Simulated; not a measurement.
Be3ZnTe4: which arrangement of Be and Zn?

Computed with DFT PBE, scalar-relativistic, plane waves, PAW. All cells share a 420 eV cutoff and Γ-centred k meshes spaced about 0.3 Å⁻¹ or finer (0.25 for metals, 2π included). No spin polarisation.

All energies are static (0 K, no zero-point motion). Each row is a relaxed arrangement of Be and Zn on shared sites of the zinc blende type. The column n gives the unlike atoms among the 12 nearest shared sites, averaged over those sites; energies count from the lowest row.

| row | space group | source | atoms | n (of 12) | V (Å³/atom) | gap on mesh (eV) | ΔE (meV/atom) |
| --- | --- | --- | --- | --- | --- | --- | --- |
| 1 | R3m (No. 160) | invented | 8 | 3.00 | 24.36 | 1.77 | 13.4 |
| 2 | P-4m2 (No. 115) | invented | 8 | 4.00 | 24.30 | 1.96 | 4.7 |
| 3 | Amm2 (No. 38) | invented | 8 | 5.00 | 24.37 | 1.84 | ? |
| 4 | P-43m (No. 215) | invented | 8 | 6.00 | 24.34 | 1.87 | 7.8 |
| 5 | I-42m (No. 121) | invented | 8 | 6.00 | 24.27 | 2.02 | 0.0 |

The cell of row 3:

```
Be Zn Te
1.0
     4.09219    0.00000    0.00000
     0.00000    4.09962    5.80978
     0.00000   -4.09962    5.80978
Be Zn Te
3 1 4
Direct
  0.00000 0.00007 0.00007
  0.50000 0.99995 0.49970
  0.50000 0.49970 0.99995
  0.00000 0.50129 0.50129
  0.50000 0.36330 0.36330
  0.00000 0.36941 0.89127
  0.00000 0.89127 0.36941
  0.50000 0.87500 0.87500
```

Question: Estimate the missing energy, and say where the row ranks.

Answer: 12.2 meV/atom, above row 4 and below row 1. The count n alone doesn't order these rows. Rows 4 and 5 share n and still differ by 7.8 meV/atom, so farther pairs, strain or a change of electronic state count too. Row 3: Around Be on a site of symmetry mm2 lie 4 Te at 2.48–2.51 Å; Be on a site of symmetry m is surrounded by 4 Te at 2.44–2.51 Å; Zn is surrounded by 4 Te at 2.60–2.61 Å; Te on a site of symmetry mm2 is surrounded by 2 Be at 2.44 Å and 2 Zn at 2.60 Å; 2 more sites not described.

Spin–orbit coupling, which can matter for Te, is left out. Kohn–Sham gaps at this level usually fall short of measured ones. The missing spin–orbit coupling can work the other way here. Only small cells were tried; in real samples the shared sites are often disordered. Some structure types and database cells were kept out of the candidates from the start, so a known form may be missing.

Wall time of the runs, where recorded: PBE cell relaxation (12 runs, 8 to 16 atoms), 8.7 s to 5.5 min each on one thread; PBE phonon run, 13 min on 3 threads. They ran on Intel Xeon 6975P-C (Granite Rapids). Launch command of the longest: `dft run input.yaml --threads 3 --pin off --max-ram 7680MiB --backend cpu --events-out ev --progress --plain --runs-dir out`. This isn't a like-for-like benchmark. The hosts were shared with other jobs. The program was a development build.
